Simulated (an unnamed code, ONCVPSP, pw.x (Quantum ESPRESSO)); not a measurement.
**pw.x on diamond Ge: one setting changed**

Potential: optimised norm-conserving Vanderbilt (ONCV), ONCVPSP 4.0.1.1 (patched build), PBE; core [Ar] 3d10, reference 4s2 4p2; waves: 4s: rc 1.65 bohr, ncon 5, nbas 9, qcut 4.8 1/bohr, 1 projector; 4p: rc 2.30 bohr, ncon 3, nbas 7, qcut 2.9 1/bohr, 1 projector; d scattering state at 0.45 Ha: rc 2.10 bohr, ncon 3, nbas 7, qcut 3.7 1/bohr, 1 projector; local part: polynomial inside 1.35 bohr (lpopt 5, dvloc0 0 Ha); core correction: none.

The reference run (k-mesh 8³, cutoffs 35/140 Ry, Fermi–Dirac 0.01 Ry, mixing_beta 0.4, conv_thr 1e-9, no spin) gives -0.35 GPa at 23.951 Å³/atom, where all-electron LAPW gives 0.00 GPa. This run, with its own iteration cap, changes mixing_beta to 0.002, a wrong or extreme entry chosen on purpose.

```
&control
  calculation='scf', prefix='x', pseudo_dir='./', outdir='./tmp', tstress=.true., disk_io='none'
/
&system
  ibrav=0, nat=2, ntyp=1, ecutwfc=35, ecutrho=140, nbnd=11,
  occupations='smearing', smearing='fd', degauss=0.01
/
&electrons
  conv_thr=1e-09, mixing_beta=0.002, electron_maxstep=70
/
ATOMIC_SPECIES
Ge 1.0 Ge.UPF
CELL_PARAMETERS angstrom
  0.00000000 2.88253474 2.88253474
  2.88253474 0.00000000 2.88253474
  2.88253474 2.88253474 0.00000000
ATOMIC_POSITIONS crystal
Ge 0.0000 0.0000 0.0000
Ge 0.2500 0.2500 0.2500
K_POINTS automatic
8 8 8 0 0 0
```

```bash
pw.x < Ge.scf.in > Ge.scf.out
```

How does the run end?

It converges in 13 iterations; the free energy moves by +0.0 meV/atom and the pressure by +0.00 GPa. The result is that of the reference run.

```
Message from routine setup:
     using ibrav=0 with symmetry is DISCOURAGED, use correct ibrav instead
     lattice parameter (alat)  =       7.7035  a.u.
     unit-cell volume          =     323.2587 (a.u.)^3
     number of electrons       =         8.00
     number of Kohn-Sham states=           11
     kinetic-energy cutoff     =      35.0000  Ry
     charge density cutoff     =     140.0000  Ry
     scf convergence threshold =      1.0E-09
     Exchange-correlation= PBE
     number of k points=    29  Fermi-Dirac smearing, width (Ry)=  0.0100
     iteration #  1     ecut=    35.00 Ry     beta= 0.00
     total energy              =     -15.77041107 Ry
     estimated scf accuracy    <       0.03053993 Ry
     iteration #  2     ecut=    35.00 Ry     beta= 0.00
     total energy              =     -15.77341425 Ry
     estimated scf accuracy    <       0.03063903 Ry
     iteration #  3     ecut=    35.00 Ry     beta= 0.00
     total energy              =     -15.76420357 Ry
     estimated scf accuracy    <       0.04912260 Ry
     [... 7 iterations left out ...]
     iteration # 11     ecut=    35.00 Ry     beta= 0.00
     total energy              =     -15.76618839 Ry
     estimated scf accuracy    <       0.00000002 Ry
     iteration # 12     ecut=    35.00 Ry     beta= 0.00
     total energy              =     -15.76618839 Ry
     estimated scf accuracy    <          6.3E-09 Ry
     iteration # 13     ecut=    35.00 Ry     beta= 0.00
     the Fermi energy is     5.1907 ev
!    total energy              =     -15.76618840 Ry
     estimated scf accuracy    <          5.5E-10 Ry
     smearing contrib. (-TS)   =      -0.00089382 Ry
     The total energy is F=E-TS. E is the sum of the following terms:
     one-electron contribution =       3.47929301 Ry
     hartree contribution      =       1.20625748 Ry
     xc contribution           =      -4.62826653 Ry
     ewald contribution        =     -15.82257853 Ry
     convergence has been achieved in  13 iterations
          total   stress  (Ry/bohr**3)                   (kbar)     P=       -3.52
     Message from routine punch:
     Nothing written, as per user request (disk_io='none')
```

The run took about 11 s on one core of a shared host (AMD EPYC 7R43 64-Core Processor, 256 threads, 1004 GiB, load 186).

Quantum ESPRESSO was version 7.5.
